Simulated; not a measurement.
Which state of SrCrO₃ comes out lowest in this cell?

The cell (5 atoms) is SrCrO₃ as a test cell of our own (not relaxed).

```
CELL_PARAMETERS angstrom
3.91550 0.00000 0.00000
0.00000 3.91550 0.00000
0.00000 0.00000 3.91550
ATOMIC_POSITIONS crystal
Sr 0.00000 0.00000 0.00000
Cr 0.50000 0.50000 0.50000
O 0.50000 0.50000 0.00000
O 0.50000 0.00000 0.50000
O 0.00000 0.50000 0.50000
```

Site labels below count the atoms in this order, from 1.

These are results of DFT, PBE+U, PAW (an earlier, harder data set), plane waves, scalar-relativistic, not measurements.

| Setting | Value |
| --- | --- |
| Hubbard term (Dudarev form) | U − J = 3.5 eV on Cr d |
| Plane-wave cutoff | 930 eV |
| k-point mesh | 6×6×6 (Γ-centred) |
| Occupations | Gaussian smearing, 0.1 eV |
| Valence electrons | 42 |

Moments by site are taken inside atomic spheres; the rest lies between them.

A static U favours moments and orbital order; the result depends on U and need not be the measured state. With one magnetic atom in the cell its copies can only be parallel; orders in a larger cell may lie lower.

Orders that need a larger cell or non-collinear spins weren't tried. No run without spin polarisation was made.

Question: Predict the lowest-energy solution among 4 converged runs.

Answer: Spin-polarised with opposed moments on main-group atoms, site moments Cr2 2.00 μB, total 2.00 μB per cell.

Timing: 3 timed runs behind this (PBE+U single point; inputs of 5 atoms) took 32 to 48 s of wall time each, on 2 threads (processor not recorded). The program was a development build.
